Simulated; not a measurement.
Is this Al3NiPd2 structure a true minimum?

The structure comes from a generated guess, relaxed at this level; another structure or a mixture of phases may lie lower.

These are results of DFT PBE, scalar-relativistic, plane waves, PAW, not measurements. Settings: cutoff 420 eV, Γ-centred mesh 12×12×8 on the computed 6-atom cell, Gaussian smearing of 0.10 eV; no spin polarisation.

The cell below (6 atoms, space group P-3m1 (No. 164)) is relaxed within its symmetry.

```
Al Ni Pd
1.0
     4.27108    0.00000    0.00000
    -2.13554    3.69886    0.00000
     0.00000    0.00000    5.24303
Al Ni Pd
3 1 2
Direct
  0.66667 0.33333 0.84415
  0.33333 0.66667 0.15585
  0.00000 0.00000 0.50000
  0.00000 0.00000 0.00000
  0.33333 0.66667 0.66755
  0.66667 0.33333 0.33245
```

For the test a repeat of it with 12 atoms (edges 4.27, 5.24, 7.40 Å) was strained at random (σ = 1.5 % a component), the atoms were moved at random (σ = 0.15 Å), and all was relaxed again on a coarse 6×4×4 mesh (in the run’s order of axes) with 0.20 eV smearing, with no symmetry imposed.

Trial moments died out on the coarse mesh, so the last step has no spin; another magnetic start might hold.

Task: Is the structure stable against such a distortion?

Result: It returns, within 1 meV/atom of the unmoved cell on that mesh and with the same symmetry when read at 0.1 Å (C2/m at 0.01 Å, so small strains and shifts remain). No instability shows in this cell; modes of other wave vectors, which need another repeat, aren't tested. Another cell of Al3NiPd2 relaxed alike, in P4/mmm, lies 17 meV/atom lower, so this cell isn't the stable form at this level.

Wall times with 6 to 12 atoms in the input, where recorded: PBE single point (2 runs), 8 to 13 s each; PBE cell relaxation (3 runs), 44 s to 3.3 min each. They ran on one thread of Intel Xeon 6975P-C (Granite Rapids). Launch command: `dft run input.yaml --threads 1 --pin off --max-ram 2560MiB --backend cpu --events-out ev --progress --plain --runs-dir out`. The times give a sense of scale, and aren't a controlled comparison. The hosts were shared, and the program was a development build.
